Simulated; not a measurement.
A calculation with the unnamed code. Plane-wave DFT: an element X is put into a periodic supercell of the crystal below and the atoms relax. X is one of the candidates, and is told by the neutral defect's formation energy over the elements (uncorrected), its moments where the run had spin, and its relaxed neighbours, eight at most.

```
cell
1.0
     5.0706    0.0000    0.0000
     0.0000    5.0706    0.0000
     0.0000    0.0000    5.0706
La In
3 1
Direct
  0.0000 0.5000 0.5000
  0.5000 0.5000 0.0000
  0.5000 0.0000 0.5000
  0.0000 0.0000 0.0000
```

- host atoms in supercell: 32
- functional: r2SCAN
- wave cutoff: 500 eV
- k mesh: 2, 2, 2
- k shift: 0.5, 0.5, 0.5 mesh steps
- gaussian smearing: 0.05 eV
- start displacement: 0.05 angstrom
- electrons started on: no chosen atoms
- candidate elements: Li, N, Ca, Mn, Sr, Ba
- found formation energy: 1.47 eV
- found largest move from host sites: 2.219 angstrom

```
supercell vector  supercell times a (host cell vectors)  supercell times b (host cell vectors)  supercell times c (host cell vectors)
               A                                      0                                     -2                                      0
               B                                      2                                      0                                      0
               C                                      0                                      0                                      2
```

```csv
change element,change kind,change place a (host cell vectors),change place b (host cell vectors),change place c (host cell vectors)
X,interstitial,0.5,-1.5,0.5
```

| found neighbour element | found neighbour distance (angstrom) |
| --- | --- |
| In | 2.498 |
| La | 2.72 |
| La | 2.734 |
| La | 2.749 |

Question: Which element is X?

Answer: Li.

Caveats: one random start near the defect, so other minima are possible; the supercell is small.

Wall time of the runs: r2SCAN cell relaxation (4 atoms), 7.5 s; r2SCAN single point (32 atoms), 11 s; r2SCAN relaxation (33 atoms), 30 min. They ran on 8 threads of Arm Neoverse V1. Launch command: `dft run input.yaml --threads 8 --pin off --max-ram 14336MiB --backend cpu --events-out ev --progress --plain --runs-dir out`. The times give a sense of scale, and aren't a controlled comparison. The machines were shared, so the times are rough. The program was a development build.
